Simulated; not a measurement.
Reactions of CH3FSZn (`C[S][Zn][F]`).

Gas-phase electronic energies from the program, PBE0-D4/def2-TZVP geometries. CCSD(T)/CBS is the MP2 limit (def2-TZVPP, def2-QZVPP) plus CCSD(T) − MP2 in def2-TZVPP, frozen cores. This one scheme is used for every species. Functionals use def2-TZVPP. Scalar relativity is left out up to krypton. One conformer a species, not always the lowest.

```csv
reaction,ωB97M-V (kJ/mol),MP2/CBS(def2) (kJ/mol),PBE-D4 (kJ/mol),r2SCAN-D4 (kJ/mol)
`C[S][Zn][F]` + CH₃SH → `C[S][Zn][S]C` + H–F,-10,-21,-15,-11
`C[S][Zn][F]` + `CC(C)(C)O` → `CC(C)(C)[O][Zn][F]` + CH₃SH,54,53,54,51
`C[S][Zn][F]` + `O[SiH3]` → `[F][Zn][O][SiH3]` + CH₃SH,33,31,42,35
`C[S][Zn][F]` + CH₃NH₂ → `N[CH2][Zn][F]` + CH₃SH,99,106,95,102
```

**Question.** Give the CCSD(T)/CBS values in the same order. (Estimate.)

**Answer.** The calculation gave: -14, 51, 29, 106 kJ/mol.

Largest T1 diagnostic: 0.017, for `[F][Zn][O][SiH3]`.

Wall times of runs on species here: PBE0-D4/def2-TZVP vibrational analysis (8 runs), 1.2 s to 4.9 min each. They ran on 2 to 4 threads of various AMD EPYC, Arm Neoverse and Intel Xeon processors (where recorded), plus one NVIDIA H100 GPU for 2 of the runs. Some shared hosts and GPUs; development build.
